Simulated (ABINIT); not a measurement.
# HfS2 (R-3m) in ABINIT: equation of state

Aim: energy against volume of HfS2 in PBE, for its equilibrium volume and stiffness.

Program: ABINIT 10.8.3 (patched build). These are calculated values, not measurements. Logs are shortened: lines on timing, memory, paths and dates and some standing lists are left out, and cuts for length are marked. The log counts tension as positive stress, the text compression.

**1. The structure**

Symmetry: R-3m, No. 166, trigonal system. Conventional cell: a = 3.612 Å, b = 3.612 Å, c = 17.722 Å, α = 90.00°, β = 90.00°, γ = 120.00°. Around Hf (site symmetry -3m) lie 6 S at 2.54 Å. Around S (site symmetry 3m) lie 3 Hf at 2.54 Å.

The cell was built by a generator and needn't be a form met in nature.

**2. Equation of state, PBE**

Contents of run.abi:

```
# Datasets: one volume each
ndtset 7
getwfk -1
scalecart1 3*0.9795861087
scalecart2 3*0.9864848297
scalecart3 3*0.9932883884
scalecart4 3*1.0000000000
scalecart5 3*1.0066227096
scalecart6 3*1.0131594038
scalecart7 3*1.0196128224

# Pseudopotentials
pp_dirpath "./"
pseudos "Hf.GGA_PBE-JTH.xml, S.GGA_PBE-JTH.xml"

# Structure
acell 3*1.0 Angstrom
rprim
     1.8058800000     1.0426200000     5.9073900000
    -1.8058800000     1.0426200000     5.9073900000
     0.0000000000    -2.0852500000     5.9073900000
ntypat 2
znucl 72 16
natom 3
typat 1 2 2
xred
     0.5000000000     0.5000000000     0.5000000000
     0.7513600000     0.7513600000     0.7513600000
     0.2486400000     0.2486400000     0.2486400000

# Plane-wave basis
ecut 20.0
pawecutdg 40.0
pawxcdev 0

# k points
kptopt 1
ngkpt 9 9 9
nshiftk 1
shiftk 0.0 0.0 0.0

# Exchange and correlation
ixc 11

# Bands and occupations
nband 16
occopt 3
tsmear 0.05 eV

# SCF cycle
nstep 100
tolvrs 1.0e-9

# Output
iomode 3
prtwf 1
prtden 0
prteig 0
prtebands 0
```

Potentials or basis: JTH PAW PBE v2.0.

Started as:

```sh
abinit run.abi > log 2>&1
```

run.abo:

```text
.Version 10.8.3 of ABINIT
 DATASET    1 : space group R-3 m (#166); Bravais hR (rhombohedral)
================================================================================
 Values of the parameters that define the memory need for DATASET  1.
     intxc =       0    ionmov =       0      iscf =      17    lmnmax =      18
     lnmax =       6     mgfft =      48  mpssoang =       3    mqgrid =    3001
     natom =       3  nloc_mem =       2    nspden =       1   nspinor =       1
    nsppol =       1      nsym =      12    n1xccc =       1    ntypat =       2
    occopt =       3   xclevel =       2
       mpw =        1825          nfft =      110592          nkpt =          85
 PAW method is used; the additional fine FFT grid is defined by:
   mgfftf=        72    nfftf =    373248
================================================================================
================================================================================
[... 71 lines left out ...]
 DATASET    7 : space group R-3 m (#166); Bravais hR (rhombohedral)
================================================================================
 Values of the parameters that define the memory need for DATASET  7.
     intxc =       0    ionmov =       0      iscf =      17    lmnmax =      18
     lnmax =       6     mgfft =      50  mpssoang =       3    mqgrid =    3001
     natom =       3  nloc_mem =       2    nspden =       1   nspinor =       1
    nsppol =       1      nsym =      12    n1xccc =       1    ntypat =       2
    occopt =       3   xclevel =       2
       mpw =        2055          nfft =      125000          nkpt =          85
 PAW method is used; the additional fine FFT grid is defined by:
   mgfftf=        72    nfftf =    373248
================================================================================
================================================================================

--------------------------------------------------------------------------------
------------- Echo of variables that govern the present computation ------------
--------------------------------------------------------------------------------
 -outvars: echo values of preprocessed input variables --------
            acell1     1.1596756033E+01  1.1596756033E+01  1.1596756033E+01 Bohr
            acell2     1.1678426019E+01  1.1678426019E+01  1.1678426019E+01 Bohr
            acell3     1.1758969434E+01  1.1758969434E+01  1.1758969434E+01 Bohr
            acell4     1.1838424340E+01  1.1838424340E+01  1.1838424340E+01 Bohr
            acell5     1.1916826787E+01  1.1916826787E+01  1.1916826787E+01 Bohr
            acell6     1.1994210946E+01  1.1994210946E+01  1.1994210946E+01 Bohr
            acell7     1.2070609254E+01  1.2070609254E+01  1.2070609254E+01 Bohr
              amu      1.78490000E+02  3.20660000E+01
             ecut      2.00000000E+01 Hartree
           getwfk          -1
                       outvar_i_n : Printing only first  50 k-points.
              ixc          11
           jdtset        1    2    3    4    5    6    7
                       outvar_i_n : Printing only first  50 k-points.
[... 1479 lines left out ...]
           etotal4    -7.0855615454E+01
           etotal5    -7.0855992847E+01
           etotal6    -7.0855791047E+01
           etotal7    -7.0855064262E+01
            fcart1    -1.1564836251E-18 -1.5978587233E-18  1.1564823173E-18
                       1.9075825600E-18  8.1304279143E-09 -1.4408882564E-02
                      -7.5109893488E-19 -8.1304279127E-09  1.4408882564E-02
            fcart2    -0.0000000000E+00 -0.0000000000E+00 -0.0000000000E+00
                      -1.7556531147E-18  4.9347740789E-09 -8.7454905109E-03
                       1.7556531147E-18 -4.9347740789E-09  8.7454905109E-03
            fcart3     5.2053648767E-20  2.8912057933E-19  1.4456028966E-19
                      -4.1029703072E-19  1.9565334958E-09 -3.4674019234E-03
                       3.5824338196E-19 -1.9565334961E-09  3.4674019234E-03
            fcart4     2.4021240573E-25  2.9348257843E-19 -7.2280144832E-20
                       8.7095038554E-19 -7.5530088743E-10  1.3385570742E-03
                      -8.7095062576E-19  7.5530088714E-10 -1.3385570742E-03
            fcart5    -0.0000000000E+00 -0.0000000000E+00 -0.0000000000E+00
                      -5.2394796005E-19 -3.2849715387E-09  5.8216824043E-03
                       5.2394796005E-19  3.2849715387E-09 -5.8216824043E-03
            fcart6     4.8751645974E-19 -1.9289374877E-18 -0.0000000000E+00
                       3.1869400138E-19 -5.6260793743E-09  9.9706335105E-03
                      -8.0621046112E-19  5.6260793763E-09 -9.9706335105E-03
            fcart7    -1.3294634299E-18 -0.0000000000E+00 -0.0000000000E+00
                       1.6616595770E-18 -7.7924441668E-09  1.3809902020E-02
                      -3.3219614704E-19  7.7924441668E-09 -1.3809902020E-02
            rprim      2.8826614975E-01  1.6642969247E-01  9.4297602534E-01
                      -2.8826587730E-01  1.6643016436E-01  9.4297602534E-01
                      -2.7244319197E-07 -3.3286145310E-01  9.4297574361E-01
           strten1    -3.3410637238E-04 -3.3410637238E-04 -3.0520546901E-04
                      -1.6307767271E-11  0.0000000000E+00  0.0000000000E+00
           strten2    -2.3862777044E-04 -2.3862777044E-04 -2.2071930182E-04
                      -1.0105123546E-11  0.0000000000E+00  0.0000000000E+00
           strten3    -1.5237765238E-04 -1.5237765238E-04 -1.4445777406E-04
                      -4.4689068168E-12  0.0000000000E+00  0.0000000000E+00
           strten4    -7.3853289565E-05 -7.3853289565E-05 -7.5292830568E-05
                       8.1228630256E-13  0.0000000000E+00  0.0000000000E+00
           strten5    -3.3514743941E-06 -3.3514743942E-06 -1.2647243297E-05
                       5.2452833192E-12  0.0000000000E+00  0.0000000000E+00
           strten6     6.0160896911E-05  6.0160896911E-05  4.3644663078E-05
                       9.3195309155E-12  0.0000000000E+00  0.0000000000E+00
           strten7     1.1774586086E-04  1.1774586086E-04  9.4788415366E-05
                       1.2954080610E-11  0.0000000000E+00  0.0000000000E+00
           xangst1     3.0281334184E-18 -4.8979305432E-06  8.6801957740E+00
[... 5 lines left out ...]
           xangst3     1.0568099346E-16 -4.9664419417E-06  8.8016128391E+00
                       6.3449541688E-17 -7.4631716348E-06  1.3226359646E+01
                       3.0411565579E-17 -2.4697122488E-06  4.3768660326E+00
           xangst4    -1.6732781942E-16 -5.0000000000E-06  8.8610850000E+00
                      -3.4862352597E-16 -7.5135999999E-06  1.3315729651E+01
                      -6.9023879505E-17 -2.4864000000E-06  4.4064403488E+00
           xangst5     1.3910573499E-16 -5.0331135478E-06  8.9197693927E+00
                       1.3571730960E-16 -7.5633603907E-06  1.3403915862E+01
                       7.5448445342E-17 -2.5028667050E-06  4.4356229236E+00
           xangst6     1.3036560916E-17 -5.0657970187E-06  8.9776915956E+00
                       2.4693557718E-17 -7.6124744959E-06  1.3490956715E+01
                       1.2323665019E-17 -2.5191195415E-06  4.4644264767E+00
           xangst7    -4.0948996736E-17 -5.0980641118E-06  9.0348758864E+00
                      -2.1975761407E-16 -7.6609629020E-06  1.3576888692E+01
                       5.0702685944E-18 -2.5351653215E-06  4.4928630808E+00
             xred      5.0000000000E-01  5.0000000000E-01  5.0000000000E-01
                       7.5136000000E-01  7.5136000000E-01  7.5136000000E-01
                       2.4864000000E-01  2.4864000000E-01  2.4864000000E-01
 Calculation completed.
```

Wall time 25 min (1 thread of Intel Xeon Platinum 8259CL at 2.50GHz (Skylake/Cascade Lake), shared host); peak memory 0.34 GiB.

Results:

```yaml
Equilibrium_volume: 22.75 Å³/atom
Bulk_modulus_at_fixed_shape_and_positions: 96 GPa
Pressure_derivative_of_the_bulk_modulus: 4.1
```

Energy against volume, from the lowest point:
```csv
volume (Å³/atom),energy (meV/atom)
20.911,51.41
21.356,28.52
21.801,12.71
22.245,3.42
22.690,0.00
23.135,1.83
23.580,8.42
```

Caveat: pressures at fixed basis lie under the slope of the energies; the cell was scaled at fixed shape and fractional positions, which overstates the stiffness of a crystal with free parameters, most of all of layers and chains. The run has no spin-orbit coupling, so splittings on Hf are missing.
